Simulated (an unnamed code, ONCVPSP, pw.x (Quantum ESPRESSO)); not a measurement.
What a changed setting does to a pw.x run (diamond Rb)

Potential: optimised norm-conserving Vanderbilt (ONCV), ONCVPSP 4.0.1.1 (patched build), PBE; core [Ar] 3d10, reference 4s2 4p6 5s1; waves: 4s+5s: rc 2.45 bohr, ncon 4, nbas 9, qcut 6.1 1/bohr, 2 projectors; 4p: rc 2.05 bohr, ncon 3, nbas 6, qcut 6.7 1/bohr, 3 projectors, debl 3.1 Ha; d scattering state at 0.15 Ha: rc 1.90 bohr, ncon 3, nbas 6, qcut 5.5 1/bohr, local; f scattering state at 0.12 Ha: rc 1.90 bohr, ncon 5, nbas 10, qcut 5.5 1/bohr, 2 projectors, debl 2.2 Ha; local part: the d channel; core correction: none.

The reference run (k-mesh 8³, cutoffs 40/160 Ry, Fermi–Dirac 0.01 Ry, mixing_beta 0.4, conv_thr 1e-9, no spin) gives -0.01 GPa at 141.711 Å³/atom, where all-electron LAPW gives -0.00 GPa. This run, with its own iteration cap, changes nbnd to 1, a wrong or extreme entry chosen on purpose.

```
&control
  calculation='scf', prefix='x', pseudo_dir='./', outdir='./tmp', tstress=.true., disk_io='none'
/
&system
  ibrav=0, nat=2, ntyp=1, ecutwfc=40, ecutrho=160, nbnd=1,
  occupations='smearing', smearing='fd', degauss=0.01
/
&electrons
  conv_thr=1e-09, mixing_beta=0.4, electron_maxstep=70
/
ATOMIC_SPECIES
Rb 1.0 Rb.UPF
CELL_PARAMETERS angstrom
  0.00000000 5.21356174 5.21356174
  5.21356174 0.00000000 5.21356174
  5.21356174 5.21356174 0.00000000
ATOMIC_POSITIONS crystal
Rb 0.0000 0.0000 0.0000
Rb 0.2500 0.2500 0.2500
K_POINTS automatic
8 8 8 0 0 0
```

```bash
pw.x < Rb.scf.in > Rb.scf.out
```

Question: How does the run end?

Answer: It stops with "setup: too few bands". There must be at least as many bands as half the electrons, and more with smearing.

```
Error in routine setup (1):
     too few bands
```

The run took about 0.1 s on one core of a shared host (Neoverse-N1, 64 threads, 124 GiB, load 47).

Quantum ESPRESSO was version 7.5.
